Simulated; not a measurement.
The cell is an ordered 4-atom cell of Lu₂AsN on the rocksalt lattice (R-3m); cell and atoms were relaxed with r2SCAN. Around N lie 6 Lu at 2.46 Å; around As lie 6 Lu at 2.75 Å; around Lu lie 3 N at 2.46 Å and 3 As at 2.75 Å.

Space group R-3m:H (No. 166). a = 3.622 Å, b = 3.622 Å, c = 18.525 Å, α = 90.00°, β = 90.00°, γ = 120.00°

| atom | site | symmetry | x | y | z |
| --- | --- | --- | --- | --- | --- |
| N | 3a | -3m | 0.0000 | 0.0000 | 0.0000 |
| As | 3b | -3m | 0.6667 | 0.3333 | 0.8333 |
| Lu | 6c | 3m | 0.3333 | 0.6667 | 0.9298 |

The questions ask for values computed with a plane-wave code on this geometry. Simulation only: non-magnetic, and no claim that this is the phase found in nature.

Given (8×8×8 mesh): With r2SCAN the bands overlap by 1.34 eV (counted from 1, band 35 peaks at Γ and band 36 bottoms out at F): no gap.

Problem. How does the gap change from r2SCAN to PBE (8×8×8)?

Solution. With PBE the bands overlap by 1.38 eV (counted from 1, band 35 peaks at Γ and band 36 bottoms out at F): no gap.

Problem. What does PBE+SOC give for the gap (8×8×8 mesh)?

Solution. PBE+SOC gives no gap: the lowest nominally empty band dips 1.46 eV below the top of the last filled one (its bottom at F, the top at Γ), so the cell is a metal or semimetal at this level. Spin-orbit coupling itself accounts for -0.08 eV.

Problem. What do these levels agree on?

Solution. No level opens a gap, but no hybrid is among them, and semilocal functionals can close a real gap.

Only the levels marked +SOC include spin-orbit coupling.

Cost: 5 timed runs behind this (inputs of 4 atoms) needed 29 s to 3.8 min of wall time each (median 2.2 min), on 2 threads (processor not recorded). Of these: PBE band structure, 29 s; r2SCAN single point, 45 s; PBE relaxation, 2.2 min; r2SCAN relaxation, 3.8 min. Launch command: `dft run input.yaml --threads 2 --pin off --max-ram 2211MiB --backend cpu --events-out ev --progress --plain --runs-dir out`. Each time covers all that its run computed. The program was a development build.
